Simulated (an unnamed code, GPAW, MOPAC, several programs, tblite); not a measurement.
**ZrOTe (Janus 2H monolayer) from semi-empirical methods to plane-wave DFT**

A free-standing Janus 2H monolayer of ZrOTe, relaxed with r2SCAN in the unnamed code, was computed with several methods. In-plane lattice: a = 3.487 Å, b = 3.487 Å, γ = 120.0°; thickness between the outer nuclei 2.94 Å. Around Zr lie 3 O at 2.18 Å and 3 Te at 2.91 Å; around O lie 3 Zr at 2.18 Å and 1 Te at 2.94 Å; around Te lie 3 Zr at 2.91 Å and 1 O at 2.94 Å. All values are calculated for a non-magnetic cell, which may be hypothetical.

```cif
data_structure
_symmetry_space_group_name_H-M 'P 1'
_symmetry_Int_Tables_number 1
_cell_length_a 3.4873
_cell_length_b 3.4873
_cell_length_c 30.8066
_cell_angle_alpha 90.000
_cell_angle_beta 90.000
_cell_angle_gamma 120.000
_cell_volume 324.44
loop_
_atom_site_label
_atom_site_type_symbol
_atom_site_fract_x
_atom_site_fract_y
_atom_site_fract_z
_atom_site_occupancy
Zr1 Zr 0.33333 0.66667 0.30590 1
O1 O 0.66667 0.33333 0.33304 1
Te1 Te 0.66667 0.33333 0.23750 1
```
Periodic in the plane only; c spans the vacuum.

Gaps and times are for a single point on this cell. Times are rough, from shared hosts (Arm Neoverse V1), and each method has its own mesh and cell size. PM7 (MOPAC) and PM6 (MOPAC): levels, charges or heat of formation failed a check of plausibility, so no values are given. PM6 (MOPAC), PM7 (MOPAC), GFN1-xTB (tblite), GFN2-xTB (tblite) treat a cluster of cells at its zone centre, which samples few k points: where these miss a band edge, the gap comes out too large for that reason alone. Gaps from k meshes are read at a limited set of points (mesh, symmetry points, PBE's band edges), so each method's own least gap may be somewhat smaller. xTB and the PM methods were fitted mostly to molecules, and can miss a solid's gap by electronvolts. Minimal bases can be far off for gaps. d marks a direct gap, i an indirect one (no mark: not told apart), a dash a value that wasn't computed or didn't pass its checks.

```json
{"method": "GFN1-xTB (tblite)", "kind": "tight binding", "gap (eV)": "0.08", "atoms computed": "27"}
{"method": "GFN2-xTB (tblite)", "kind": "tight binding", "gap (eV)": "0.12", "atoms computed": "27"}
{"method": "PM7 (MOPAC)", "kind": "semi-empirical", "gap (eV)": "–", "atoms computed": "27"}
{"method": "light PBE (260 eV and a coarse mesh)", "kind": "light plane-wave", "gap (eV)": "overlap 0.28", "atoms computed": "3", "processor time": "5.3 s"}
{"method": "PBE/single zeta (GPAW)", "kind": "small basis", "gap (eV)": "overlap 0.29", "atoms computed": "3"}
{"method": "PM6 (MOPAC)", "kind": "semi-empirical", "gap (eV)": "–", "atoms computed": "27"}
{"method": "PBE", "kind": "semilocal", "gap (eV)": "overlap 0.29", "atoms computed": "3", "processor time": "20 s"}
{"method": "r2SCAN", "kind": "semilocal", "gap (eV)": "overlap 0.14", "atoms computed": "3", "processor time": "51 s"}
```

With PBE and r2SCAN the bands overlap or touch, or nearly. Semilocal functionals can close a real gap, so this doesn't show a metal; small gaps of other methods may in turn close between the points read or with spin-orbit coupling, and the solid may be a semimetal.

No spin-orbit coupling is included; it can move band edges with weight on the heavy atoms by tenths of an eV.
